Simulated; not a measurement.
# zincblende-structured ThSb

Level of theory: DFT, HSE06, scalar-relativistic, no spin polarisation; plane waves to 420 eV with PAW datasets, 6×6×6 k-mesh, Gaussian smearing of 0.05 eV; PAW files: the program's generated set soft_2.

```
CELL_PARAMETERS angstrom
0.00000 3.52672 3.52672
3.52672 0.00000 3.52672
3.52672 3.52672 0.00000
ATOMIC_POSITIONS crystal
Th 0.00000 0.00000 0.00000
Sb 0.25000 0.25000 0.25000
```

This is a trial structure; measured cells of the compound in the Crystallography Open Database are in space group Fm-3m (rock salt).

The volume is at zero pressure for this level.

The cell has space group F-43m (read at 0.01 Å). In it the stress is 0.00, 0.00, 0.00, 0.00, 0.00, 0.00 GPa and the largest force component 0.000 eV/Å. Each change below starts from this cell, without further relaxation. Stress is in GPa, positive in compression, in the order xx, yy, zz, yz, xz, xy; energies are counted from the cell above and are free energies with the smearing's entropy, which match forces and stress in a metal.

**Question.** What happens when atom 1 (Th) is moved by 0.12 Å along y?

**Answer.** The energy changes by 51.2 meV per cell, and the force on it along the shift is -0.844 eV/Å (−F/u = 7.03 eV/Å²). Stress: 0.34, 0.05, 0.34, 0.00, 2.70, 0.00.
```tsv
atom	Fx (eV/Å)	Fy	Fz
Th1	0.000	-0.844	0.000
Sb2	0.000	0.844	0.000
```
In a harmonic crystal the energy would rise by −½F·u = ½ × 7.03 × 0.12² eV = 50.6 meV, which matches.

**Question.** What stress follows from an engineering strain of 1 % in yy, atoms carried along?

**Answer.** -0.48, -0.55, -0.48, 0.00, 0.00, 0.00 GPa; the energy changes by 1.5 meV per cell.
The change of the stress over the strain gives a clamped-atom stiffness of about 55 GPa for this component, a secant value that lies under the elastic constant in tension and over it in compression, by several per cent for each per cent of strain.

These numbers lack spin–orbit coupling. The cell is a metal with an odd number of electrons, and spin polarisation wasn't tried. Pressures of hybrids are less tightly converged. For a metal under a hybrid functional this mesh is coarse.

Timing: 3 timed runs behind this (HSE06 single point; inputs of 2 atoms) needed 31 s to 2.2 min of wall time each, on 4 threads (processor not recorded). The program was a development build.
